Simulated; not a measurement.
# ZrAs (antiNiAs): other levels of theory at one geometry

One table from this session's results is given with a row withheld; the runs are named, their logs left out.

Method: DFT at several levels, plane waves, PAW.

1 further run of the same task is left out (it didn't finish). Runs told in other sessions of the task aren't counted.

### The system as given

Symmetry: P6_3/mmc, No. 194, hexagonal system. Conventional cell: a = 3.765 Å, b = 3.765 Å, c = 6.696 Å, α = 90.00°, β = 90.00°, γ = 120.00°. Around Zr (site symmetry -6m2) lie 6 As at 2.74 Å. As (site symmetry -3m) is surrounded by 6 Zr at 2.74 Å.

Coordinates:

```cif
data_structure
_symmetry_space_group_name_H-M 'P 1'
_symmetry_Int_Tables_number 1
_cell_length_a 3.7646
_cell_length_b 3.7646
_cell_length_c 6.6959
_cell_angle_alpha 90.000
_cell_angle_beta 90.000
_cell_angle_gamma 120.000
_cell_volume 82.18
loop_
_atom_site_label
_atom_site_type_symbol
_atom_site_fract_x
_atom_site_fract_y
_atom_site_fract_z
_atom_site_occupancy
Zr1 Zr 0.33333 0.66667 0.25000 1
Zr2 Zr 0.66667 0.33333 0.75000 1
As1 As 0.00000 0.00000 0.00000 1
As2 As 0.00000 0.00000 0.50000 1
```

This cell comes from an earlier session at PBE: 20.546 Å³/atom at 0.00 GPa, on a 10×10×6 mesh, metallic.

Levels to run: PBE+SOC; r²SCAN; PBEsol; LDA. Hardware: 2 threads of Arm Neoverse V2, shared host.

The first run:

File input.yaml:

```yaml
crystal:
  lattice:
    - [3.7646199842, 0.0, 0.0]
    - [-1.8823099921, 3.2602565419, 0.0]
    - [0.0, 0.0, 6.6958771219]
  atoms:
    - { symbol: Zr, position: [0.3333333333, 0.6666666667, 0.25] }
    - { symbol: Zr, position: [0.6666666667, 0.3333333333, 0.75] }
    - { symbol: As, position: [0.0, 0.0, 0.0] }
    - { symbol: As, position: [0.0, 0.0, 0.5] }
basis:
  ecutwfc: 420
  ecutrho_ratio: 4
kpoints:
  mp_grid: { grid: [10, 10, 6] }
hamiltonian:
  xc: pbe
scf:
  occupations: { method: gaussian, width: 0.05 }
output:
  forces: true
  stress: true
  eigenvalues: true
  populations: true
  dos: { projected: true, de: 0.02 }
  write_density: true
  write_potential: true
  elf: true
  volumetric_format: npy
magnetization:
  noncollinear: true
  spin_orbit: true
```

On the command line:

```bash
dft run input.yaml --threads 2 --pin off --max-ram 2662MiB --backend cpu --events-out ev --progress --plain --runs-dir out
```

Among the steps run: PBE+SOC; r²SCAN; PBEsol; LDA.

One table of the session follows, with a row left open; its other results are not shown here.

| level | pressure (GPa) |
| --- | --- |
| PBE | 0.0 |
| LDA | -6.8 |
| PBEsol | ? |
| PBE+SOC | 0.0 |
| r²SCAN | -0.6 |

**Question.** Estimate the row for PBEsol.

The run gave: pressure (GPa): -4.2. In the column «pressure (GPa)» it lies between LDA (-6.8) and r²SCAN (-0.6).

The pressure runs from -6.8 GPa (LDA) to 0.0 GPa (PBE); a negative pressure means that level wants a smaller cell, a positive one a larger cell. Total energies of different levels have different zeros and can't be compared.

Wall time of the runs with 4 atoms in the input: PBEsol single point, 5.1 s; LDA single point, 5.2 s; r2SCAN single point, 13 s; PBE single point, 32 s; PBE single point with spin-orbit coupling, 49 s. They ran on 2 threads of Arm Neoverse V2. Each time covers all that its run computed. The machines were shared with other jobs. The program was a development build.
